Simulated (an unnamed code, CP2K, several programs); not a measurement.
Energy against volume for Ba2ZnO3 as one 6-atom ordering (Immm) on the rocksalt lattice, at fixed shape and fractional coordinates, computed by several methods (PBE and r2SCAN, where shown, with plane waves in the unnamed code); the cell shown is that of r2SCAN. With free coordinates or axes held, a curve is too stiff, and on another method's shape its minimum isn't the method's own volume. The symmetry is Immm (No. 71, orthorhombic); conventional cell a = 3.458 Å, b = 5.324 Å, c = 11.082 Å, 17.00 Å³ an atom. Ba is surrounded by 6 O at 2.51–2.89 Å; O is surrounded by 2 Zn at 2.23 Å and 4 Ba at 2.69–2.89 Å; Zn is surrounded by 6 O at 2.23–2.66 Å; O is surrounded by 4 Ba at 2.51 Å and 2 Zn at 2.66 Å. The structure was generated, not taken from experiment, and needn't be the ground state; spin polarisation is off. Energies count from each curve's lowest point; fits are third-order Birch-Murnaghan.

```
Ba O Zn
1.0
    -1.72902    2.66177    5.54115
     1.72902   -2.66177    5.54115
     1.72902    2.66177   -5.54115
Ba O Zn
2 3 1
Direct
  0.33617 0.33617 0.00000
  0.66383 0.66383 0.00000
  0.87223 0.37223 0.50000
  0.12777 0.62777 0.50000
  0.50000 0.00000 0.50000
  0.00000 0.00000 0.00000
```

PBE/SZV (CP2K), on the shape of the cell shown:
```tsv
V (Å³/atom)	E (meV/atom)
14.961	659.22
15.981	396.77
17.001	211.80
18.021	84.54
19.041	0.00
```
The lowest point is an end point, so the minimum isn't bracketed.

r2SCAN, on the shape of its own relaxed cell:
```tsv
V (Å³/atom)	E (meV/atom)
15.981	20.24
16.491	4.78
17.001	0.00
17.511	4.28
18.021	16.24
```
V₀ = 17.00 Å³ an atom and B₀ = 95 GPa.

Q: PBE, on the shape of its own relaxed cell, gives
```csv
V (Å³/atom),E (meV/atom)
16.493,18.34
17.020,4.32
17.546,0.00
18.072,3.85
18.599,14.67
```
What equilibrium volume and bulk modulus follow?

A: V₀ = 17.55 Å³ an atom and B₀ = 83 GPa.

PBE/DZVP (CP2K), on the shape of the cell shown:

| V (Å³/atom) | E (meV/atom) |
| --- | --- |
| 14.961 | 191.04 |
| 15.981 | 76.01 |
| 17.001 | 17.48 |
| 18.021 | 0.00 |
| 19.041 | 12.41 |

V₀ = 18.06 Å³ an atom and B₀ = 82 GPa.

light PBE (260 eV, its own mesh), on the shape of the cell shown:
```tsv
V (Å³/atom)	E (meV/atom)
15.641	49.79
16.321	20.22
17.001	1.72
17.681	0.00
18.361	11.32
19.041	38.87
```
The points scatter about a smooth fit, as a low cutoff and a light mesh can make them, so no fit is quoted.

Wall-clock times with 6 atoms in the input, where recorded: PBE single point in the unnamed code (11 runs), 1.3 to 11 s each; r2SCAN single point in the unnamed code (5 runs), 23 to 29 s each. They ran on 2 threads of Arm Neoverse V1. The times give a sense of scale, and aren't a controlled comparison. The hosts were shared with other jobs. The unnamed code was a development build.
